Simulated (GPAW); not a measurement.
NdN:

```
Nd N
1.0
     0.00000    2.56600    2.56600
     2.56600    0.00000    2.56600
     2.56600    2.56600    0.00000
Nd N
1 1
Direct
  0.50000 0.50000 0.50000
  0.00000 0.00000 0.00000
```

The cell comes from a database or a generator and needn't be the stable form of this composition.

Base run:

- Program: GPAW 26.7.0
- Functional: r2SCAN
- Potentials or basis: GPAW PAW data sets (gpaw-data 1.2.1)
- Cutoff: 600 eV
- Basis: pw
- k mesh: 6 × 6 × 6
- Occupations: gaussian, width 0.05 eV
- Spin: collinear spin, ferromagnetic start
- Starting moments: [3.0, 0.0] μB
- Fixed moment: 3 μB
- Hubbard terms: Nd f U = 7 eV

Its results: pressure -2.6 GPa; net moment 3.00 μB per cell; site moments Nd +2.95; N -0.05 μB.

Problem. The run is repeated on the same cell with these changes: fixed moment from 3 μB to none; hubbard terms from Nd f U = 7 eV to Nd f U = 10 eV. What comes out?

Solution. Pressure -1.6 GPa; net moment 3.00 μB per cell; site moments Nd +2.96; N -0.05 μB.

Caveats: the cutoff is short for stress and forces, so pressures can be off by a GPa or more; one-centre terms of the f shell are cut off; the magnetic or orbital state may not be the lowest; the PAW data sets were made with another functional, which shifts forces and pressure a little; the total moment is fixed, so each spin has its own Fermi level (some runs).

Cost: of two timed runs behind this (inputs of 2 atoms), the shorter took 64 s of wall time and the longer 65 s, on one thread of Intel Xeon 6975P-C (Granite Rapids). The hosts were shared with other jobs.
